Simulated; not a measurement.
# Two states of CsNiCl3

```
Cs Ni Cl
1.0
     3.63501    6.29701   -0.00295
    -3.63898    6.29930   -0.00329
     0.00028   -0.00299    6.03177
Cs Ni Cl
2 2 6
Cartesian
  -0.2423 4.2672 4.6430
  -0.1289 8.2957 1.4006
  3.4023 6.3695 5.9226
  -0.0030 12.5411 3.1596
  -0.1359 1.8799 1.7405
  1.7268 7.3414 4.7346
  1.8540 5.3622 1.4602
  -0.0687 10.6291 4.7752
  -1.6371 5.2430 1.3103
  -1.9899 7.5758 4.3695
```

Method: PBE, with U_eff = 5.98 eV on Ni d (atomic projectors); PAW, plane waves to 420 eV, 3×3×3 Γ-centred mesh, fermi-dirac occupations (width 0.1 eV), atoms fixed.

State A: Ni3 up, Ni4 up (collinear spin). State B: Ni3 up, Ni4 down (collinear spin).

**Question.** Compare the two self-consistent states.

**Answer.** They are level within 1 meV an atom.

```tsv
state	free energy (meV/atom)	largest moment in a small sphere (μB)	net moment (μB/cell)	gap on mesh (eV)	pressure (GPa)	largest force (eV/Å)
A	0.7	1.69	4.00	1.95	0.0	1.49
B	0.0	1.69	0.00	2.00	0.0	1.47
```

Origin: a strained cell with displaced atoms, so it need not be a known compound. Caveats: an odd or shifted mesh can miss the band edges, so this level's true gap may be smaller; gaps of Fe, Co and Ni magnets come out low on these datasets.

Time and hardware: of two timed runs behind this (inputs of 10 atoms), the shorter took 38 s of wall time and the longer 45 s, on 2 threads (processor not recorded). The program was a development build.
